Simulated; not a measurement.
YPO4 — 17O NMR of the central transition

Cell: a COD entry, its atoms then relaxed with PBE in this cell.

Space group I4_1/amd:1 (No. 141); a = 6.8780, c = 6.0360 Å.

```csv
site,Wyckoff,site symmetry,x,y,z
Y,4a,-4m2,0.0000,0.5000,0.2500
P,4b,-4m2,0.0000,0.0000,0.5000
O,16h,.m.,0.5000,0.3240,0.8396
```

One atom of each set is listed; the run and its k-mesh use a cell of 12 atoms with edges of 5.72, 5.72, 5.72 Å.

Method: Kohn–Sham DFT, r2SCAN, plane waves and PAW, scalar-relativistic, 500 eV cutoff, Γ-centred 5×5×5 k-points, Fermi–Dirac smearing 0.02 eV.

17O has I = 5/2 and Q = -25.58 mb (Pyykkö 2018); at 18.8 T its Larmor frequency is ν₀ = 108.6 MHz. Only the quadrupole interaction is simulated: positions count from each site's isotropic chemical shift, and J coupling is left out, as are shift anisotropy and dipolar coupling, which fast spinning averages.

(1) Simulate the second-order pattern (fast magic-angle spinning, Gaussian broadening 0.2 kHz) of site O (1 P at 1.55 Å, 2 Y at 2.29–2.38 Å).

Results:

(1) The calculation gives C_Q = -5.74 MHz and η = 0.13, so ν_Q = 0.861 MHz and the centre of gravity lies at -16.9 ppm (-1.83 kHz).

```tsv
offset (kHz)	height
-4.733	0
-4.539	4
-4.345	7
-4.150	7
-3.956	7
-3.761	7
-3.567	8
-3.373	8
-3.178	11
-2.984	39
-2.790	78
-2.595	76
-2.401	58
-2.207	51
-2.012	49
-1.818	49
-1.624	50
-1.429	53
-1.235	59
-1.041	75
-0.846	100
-0.652	78
-0.458	27
-0.263	1
```

At O V_zz points along its shortest bond, to P (within 5°).

The largest force is 0.5 eV/Å, so the atoms aren't at the calculated equilibrium and relaxing them would move these values. Without spin–orbit coupling (the program notes it for Y) the gradients can shift by some per cent, and by up to a factor of two, as the program warns.

Time and hardware: the run behind this (12 atoms in its input) took 27 s (wall time) on one thread of Arm Neoverse V1. The command was `dft run input.yaml --threads 1 --pin off --max-ram 2560MiB --backend cpu --events-out ev --progress --plain --runs-dir out`. The host was shared with other jobs. The program was a development build.
